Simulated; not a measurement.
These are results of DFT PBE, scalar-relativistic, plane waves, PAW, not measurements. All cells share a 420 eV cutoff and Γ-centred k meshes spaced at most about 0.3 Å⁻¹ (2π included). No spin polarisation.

Temperature and zero-point effects are left out.

Two forms of Ga2TeS5 were relaxed alike.

A.

Space group P3m1 (No. 156). a = 3.714 Å, b = 3.714 Å, c = 16.798 Å, α = 90.00°, β = 90.00°, γ = 120.00°
```json
{"atom": "Ga", "site": "1b", "symmetry": "3m.", "x": "0.3333", "y": "0.6667", "z": "0.3009"}
{"atom": "Ga", "site": "1c", "symmetry": "3m.", "x": "0.6667", "y": "0.3333", "z": "0.0777"}
{"atom": "Te", "site": "1b", "symmetry": "3m.", "x": "0.3333", "y": "0.6667", "z": "0.6886"}
{"atom": "S", "site": "1c", "symmetry": "3m.", "x": "0.6667", "y": "0.3333", "z": "0.3611"}
{"atom": "S", "site": "1b", "symmetry": "3m.", "x": "0.3333", "y": "0.6667", "z": "0.1683"}
{"atom": "S", "site": "1a", "symmetry": "3m.", "x": "0.0000", "y": "0.0000", "z": "0.0109"}
{"atom": "S", "site": "1a", "symmetry": "3m.", "x": "0.0000", "y": "0.0000", "z": "0.5933"}
{"atom": "S", "site": "1c", "symmetry": "3m.", "x": "0.6667", "y": "0.3333", "z": "0.7833"}
```

B.

Space group P4/n:1 (No. 85). a = 8.258 Å, b = 8.258 Å, c = 6.227 Å, α = 90.00°, β = 90.00°, γ = 90.00°
```tsv
atom	site	symmetry	x	y	z
Ga	2b	-4..	0.5000	0.5000	0.5000
Ga	2a	-4..	0.5000	0.5000	0.0000
Te	2c	4..	0.0000	0.5000	0.7129
S	8g	1	0.3233	0.3903	0.7509
S	2c	4..	0.0000	0.5000	0.3561
```

Task: Which would you expect to be lower, and how large is the difference?

Result: A is lower, by 17 meV/atom. A has space group P3m1 (No. 156), 25.1 Å³/atom and a gap of 0.78 eV on its mesh; B has space group P4/n (No. 85), 26.5 Å³/atom and a gap of 1.51 eV. Counting S atoms around Ga and Te (those within 1.25 times the shortest such distance or 1.15 times the sum of covalent radii, 1.27 where that leaves under three; a plus sign parts nearer from farther groups; a slash parts the counts of unlike sites), A has Ga 4/6, Te 6 and B has Ga 4, Te 1+4. In A, Ga on its first site has 1 S at 2.23 Å and 3 S at 2.37 Å; around Te lie 6 S at 2.67 Å; around S on its first site lie 3 Ga at 2.37 Å; 5 more sites not described. In B, around Ga on its first site lie 4 S at 2.32 Å; Te has 1 S at 2.22 Å and 4 S at 2.83 Å; around S on a site of symmetry 1 lie 2 Ga at 2.31–2.32 Å and 1 Te at 2.83 Å; 2 more sites not described. Both come from invented guesses.

Weakly bound directions are ill-defined at this level, which has no dispersion term (P3m1), and this can change margins and order among such cells. Spin–orbit coupling, which can matter for Te, is left out. Kohn–Sham gaps at this level usually fall short of measured ones. The missing spin–orbit coupling can work the other way here. Cells relaxed within their symmetry can be saddle points.
